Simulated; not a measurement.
A generator proposed this cell of Al₅InN₆.

```
Al In N
1.0
     3.39020    0.00000    0.00000
     0.00000    3.39020    0.00000
     0.00000    0.00000   14.38342
Al In N
5 1 6
Direct
  0.00000 0.00000 0.66667
  0.50000 0.50000 0.83333
  0.00000 0.00000 0.00000
  0.50000 0.50000 0.16667
  0.00000 0.00000 0.33333
  0.50000 0.50000 0.50000
  0.00000 0.00000 0.83333
  0.50000 0.50000 0.00000
  0.00000 0.00000 0.16667
  0.50000 0.50000 0.33333
  0.00000 0.00000 0.50000
  0.50000 0.50000 0.66667
```

The calculation used DFT PBE, scalar-relativistic, plane waves, PAW. Settings: cutoff 420 eV, Γ-centred mesh 6×6×2 on the computed 12-atom cell, Gaussian smearing of 0.10 eV; no spin polarisation.

Formation energies are uncorrected and refer to the elements' standard structures at the same level (N₂ as a molecule).

Question: How far from equilibrium is it?

Answer: The pressure is -37.8 GPa (the mean over three directions, positive in compression), the largest force is 0.92 eV/Å, and the energy is 0.00 eV/atom against the elements. The shortest distance is 2.40 Å.

Question: How much does it gain on relaxing, and where does it end?

Answer: Relaxing gains about 0.80 eV/atom in 13 ionic steps and ends at −0.804 eV/atom on the finer mesh. The symmetry stays P4/mmm (No. 123). The volume per atom shrinks by 31.9 %, from 13.8 to 9.4 Å³. The shortest distance goes from 2.40 Å (Al–N and In–N) to 1.98 Å (Al–N). Conventional cell: a = 2.987 Å, c = 12.617 Å. Al on a site of symmetry 4mm has 1 N at 1.99 Å, 4 N at 2.11 Å and 1 N at 2.34 Å; In has 4 N at 2.11 Å and 2 N at 2.35 Å; around N on a site of symmetry 4mm lie 2 Al at 1.98–1.99 Å and 4 Al at 2.11 Å; 5 more sites not described.

The last run used a 10×10×2 mesh (in the run's order of axes) for its 12-atom cell and Gaussian smearing of 0.02 eV. The relaxation can't lower the symmetry of the start. A structure relaxed within its symmetry needn't be a true minimum. Another cell of Al5InN6 relaxed alike, in P-4m2, lies 260 meV/atom lower, so this cell isn't the stable form at this level.

Wall times with 12 atoms in the input, where recorded: PBE single point (2 runs), 7.2 to 39 s each; PBE cell relaxation (3 runs), 37 to 85 s each. They ran on one thread of Arm Neoverse V1. Launch command: `dft run input.yaml --threads 1 --pin off --max-ram 2560MiB --backend cpu --events-out ev --progress --plain --runs-dir out`. The times give a sense of scale, and aren't a controlled comparison. The hosts were shared, and the program was a development build.
